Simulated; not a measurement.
Computed with an electronic-structure code, DFT PBE, scalar-relativistic, plane waves, PAW. Several structures of Ga3As4Se from a search were relaxed, and the powder pattern of one of them was computed from 10° to 70° in 2θ (λ = 1.5406 Å).

Cu Kα1 powder pattern (kinematic, no thermal factors).
```tsv
2θ (°)	relative intensity
32.95	100
47.30	72
58.85	25
69.12	11
```

Task: Which structure gives it?
A. Space group R3m (No. 160), trigonal, a = 7.895 Å, c = 11.432 Å. Around Ga lie 1 Se at 2.48 Å and 3 As at 2.55–2.59 Å; As on a site of symmetry m has 1 As at 2.50 Å and 3 Ga at 2.55–2.59 Å; Se has 3 Ga at 2.48 Å; 1 more site not described.
B. Space group Pm-3m (No. 221), cubic, a = 5.432 Å. Ga is surrounded by 2 Se at 2.72 Å and 4 As at 2.72 Å; As on a site of symmetry 4/mmm has 2 As at 2.72 Å and 4 Ga at 2.72 Å; around Se lie 6 Ga at 2.72 Å; 1 more site not described.
C. Space group P3m1 (No. 156), trigonal, a = 4.030 Å, c = 14.566 Å. Ga on its first site is surrounded by 1 As at 2.47 Å and 3 Se at 2.54 Å; As on its first site is surrounded by 4 Ga at 2.47–2.48 Å; Se is surrounded by 3 Ga at 2.54 Å; 5 more sites not described.

Result: B. Its strongest line, at 2θ = 32.95°, has d = λ/(2 sin θ) = 2.716 Å and is the (2 0 0) reflection of the conventional Pm-3m cell with a = 5.432 Å. The others have their strongest lines at 26.2° (P3m1); 27.2° (R3m). In energy it lies 138 meV/atom above the lowest of those shown.

These are computed cells and needn't be stable.

Cost: 3 of the runs behind this (PBE cell relaxation; inputs of 8 atoms) took 1.8 to 12 min of wall time each, on one thread of Intel Xeon at 2.5 GHz (Skylake/Cascade Lake). Launch command: `dft run input.yaml --threads 1 --pin off --max-ram 2560MiB --backend cpu --events-out ev --progress --plain --runs-dir out`. The hosts were shared, so the times are rough. The program was a development build.
